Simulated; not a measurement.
Level of theory: DFT PBE, scalar-relativistic, plane waves, PAW. Cutoff 420 eV, Γ-centred meshes of about 0.25 Å⁻¹ or finer for metals and 0.3 Å⁻¹ for insulators (2π included), Gaussian smearing. No spin polarisation.

Temperature and zero-point effects are left out.

Compare these two cells of Zn₄O, each relaxed at this level.

A.

```cif
data_structure
_symmetry_space_group_name_H-M 'I-42m'
_symmetry_Int_Tables_number 121
_cell_length_a 4.0604
_cell_length_b 4.0604
_cell_length_c 8.6960
_cell_angle_alpha 90.000
_cell_angle_beta 90.000
_cell_angle_gamma 90.000
_cell_volume 143.37
loop_
_atom_site_label
_atom_site_type_symbol
_atom_site_symmetry_multiplicity
_atom_site_Wyckoff_symbol
_atom_site_fract_x
_atom_site_fract_y
_atom_site_fract_z
_atom_site_occupancy
Zn1 Zn 8 i 0.22807 0.22807 0.35396 1
O1 O 2 a 0.00000 0.00000 0.00000 1
```

B.

```cif
data_structure
_symmetry_space_group_name_H-M 'R-3m:H'
_symmetry_Int_Tables_number 166
_cell_length_a 2.9821
_cell_length_b 2.9821
_cell_length_c 26.4443
_cell_angle_alpha 90.000
_cell_angle_beta 90.000
_cell_angle_gamma 120.000
_cell_volume 203.66
loop_
_atom_site_label
_atom_site_type_symbol
_atom_site_symmetry_multiplicity
_atom_site_Wyckoff_symbol
_atom_site_fract_x
_atom_site_fract_y
_atom_site_fract_z
_atom_site_occupancy
Zn1 Zn 6 c 0.66667 0.33333 0.71659 1
Zn2 Zn 6 c 0.00000 0.00000 0.79432 1
O1 O 3 a 0.00000 0.00000 0.00000 1
```

Question: Which form is favoured at zero pressure, and by what margin per atom?

Answer: B is lower, by 30 meV/atom. A has space group I-42m (No. 121), 14.3 Å³/atom and no gap on its mesh; B has space group R-3m (No. 166), 13.6 Å³/atom and no gap. Counting Zn atoms around O (those within 1.25 times the shortest such distance or 1.15 times the sum of covalent radii, 1.27 where that leaves under three), A has O 4 and B has O 6. The denser one is the lower, and pressure would at first widen the difference. Both come from trial cells of a structure search, whose lowest cell (P3m1, 14.5 Å³/atom) lies 14 meV/atom below the lower of the two.

Trial moments fell under 0.15 μB along the way in I-42m and R-3m; another start might hold them. Cells relaxed within their symmetry can be saddle points. Some candidate types were left out of the draw beforehand, so a known form may be missing.

Wall time of the runs with 5 atoms in the input, where recorded: PBE single point (4 runs), 7.9 to 16 s each; PBE cell relaxation (3 runs), 66 to 90 s each. They ran on one thread of Intel Xeon 6975P-C (Granite Rapids). Launch command: `dft run input.yaml --threads 1 --pin off --max-ram 2560MiB --backend cpu --events-out ev --progress --plain --runs-dir out`. The times give a sense of scale, and aren't a controlled comparison. The hosts were shared with other jobs. The program was a development build.
